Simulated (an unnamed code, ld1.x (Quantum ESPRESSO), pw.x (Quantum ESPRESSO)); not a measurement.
**Rb (Z = 37): does the TM potential hold in the solid?**

```json
{
  "Element": "rubidium (Rb)",
  "Generator": "ld1.x (Quantum ESPRESSO) 7.5",
  "Type": "norm-conserving Troullier–Martins (Kleinman–Bylander form)",
  "Functional": "PBE",
  "Relativity": "scalar-relativistic",
  "Frozen core": "[Kr]",
  "Valence charge": "1",
  "Reference configuration": "5s1 5p0",
  "Partial waves": "5s (bound): rc 3.75 bohr; 5p (bound, empty): rc 3.20 bohr; 4d channel at -0.1 Ry: rc 3.30 bohr",
  "Local potential": "the d channel",
  "Core correction": "none"
}
```

Atomic tests: cutoffs needed: 6 Ry and 6 Ry (the cutoffs (Ry, on a coarse ladder) from which the occupation-weighted sum of valence levels, in a spherical-Bessel basis at the reference potential, stays within 10 and 1 mRy of its value at 400 Ry); ghost test: ghost states, extra bound levels that the all-electron valence spectrum of the same l lacks: s at -16.0 eV, p at -0.42 eV; a true bound ghost makes a file unfit for plane-wave use (spherical-Bessel basis up to 400 Ry, 20 bohr box); configuration tests: 1 of 2 tests not solved or not reliable.

Crystal test: bcc Rb in pw.x 7.5, no spin, 8³ k-points, Fermi–Dirac smearing 0.01 Ry, cutoffs 35/140 Ry. The lattice is a test structure that the element need not adopt, and mesh and smearing are coarse.

pw.x input:

```
&control
  calculation='scf', prefix='x', pseudo_dir='./', outdir='./tmp', tstress=.true., disk_io='none'
/
&system
  ibrav=0, nat=1, ntyp=1, ecutwfc=35, ecutrho=140, nbnd=7,
  occupations='smearing', smearing='fd', degauss=0.01
/
&electrons
  conv_thr=1e-09, mixing_beta=0.4, electron_maxstep=70
/
ATOMIC_SPECIES
Rb 1.0 Rb.UPF
CELL_PARAMETERS angstrom
  -2.84181503 2.84181503 2.84181503
  2.84181503 -2.84181503 2.84181503
  2.84181503 2.84181503 -2.84181503
ATOMIC_POSITIONS crystal
Rb 0.0000 0.0000 0.0000
K_POINTS automatic
8 8 8 0 0 0
```

```bash
pw.x < Rb.scf.in > Rb.scf.out
```

Problem. How does the run end?

Solution. It converges; the pressure is -0.02 GPa against -0.00 GPa from all-electron LAPW. The pseudo pressure rises with volume over part of the range, a mechanical instability. Note: ghost states, extra bound levels that the all-electron valence spectrum of the same l lacks: s at -16.0 eV, p at -0.42 eV. A true bound ghost makes a file unfit for plane-wave use. Atomic configuration tests: 1 of 2 tests not solved or not reliable. The log shows:

```
     iteration #  3     ecut=    35.00 Ry     beta= 0.40
     total energy              =      -1.38702749 Ry
     estimated scf accuracy    <       0.00146676 Ry
     iteration #  4     ecut=    35.00 Ry     beta= 0.40
     total energy              =      -1.38741604 Ry
     estimated scf accuracy    <       0.00037996 Ry
     iteration #  5     ecut=    35.00 Ry     beta= 0.40
     negative rho (up, down):  3.432E-07 0.000E+00
     total energy              =      -1.38735922 Ry
     estimated scf accuracy    <       0.00079194 Ry
     iteration #  6     ecut=    35.00 Ry     beta= 0.40
     total energy              =      -1.38736684 Ry
     estimated scf accuracy    <       0.00000161 Ry
     iteration #  7     ecut=    35.00 Ry     beta= 0.40
     c_bands:  1 eigenvalues not converged
     c_bands:  3 eigenvalues not converged
     c_bands:  1 eigenvalues not converged
     c_bands:  1 eigenvalues not converged
     [... 5 repeated lines left out ...]
     total energy              =      -1.38736740 Ry
     estimated scf accuracy    <       0.00000014 Ry
     iteration #  8     ecut=    35.00 Ry     beta= 0.40
     [... 1 repeated lines left out ...]
     total energy              =      -1.38736735 Ry
     estimated scf accuracy    <       0.00000001 Ry
     iteration #  9     ecut=    35.00 Ry     beta= 0.40
     the Fermi energy is    -8.6275 ev
!    total energy              =      -1.38736741 Ry
     estimated scf accuracy    <          1.1E-10 Ry
     smearing contrib. (-TS)   =      -0.01385965 Ry
     The total energy is F=E-TS. E is the sum of the following terms:
     one-electron contribution =      -0.85818361 Ry
     hartree contribution      =       0.63060061 Ry
     xc contribution           =      -0.80709207 Ry
     ewald contribution        =      -0.33883270 Ry
     convergence has been achieved in   9 iterations
          total   stress  (Ry/bohr**3)                   (kbar)     P=       -0.17
     Message from routine punch:
     Nothing written, as per user request (disk_io='none')
```

One of the runs behind this took 0.7 s (wall time) on one thread of Arm Neoverse V2. The machine was shared with other jobs, which can slow a run.
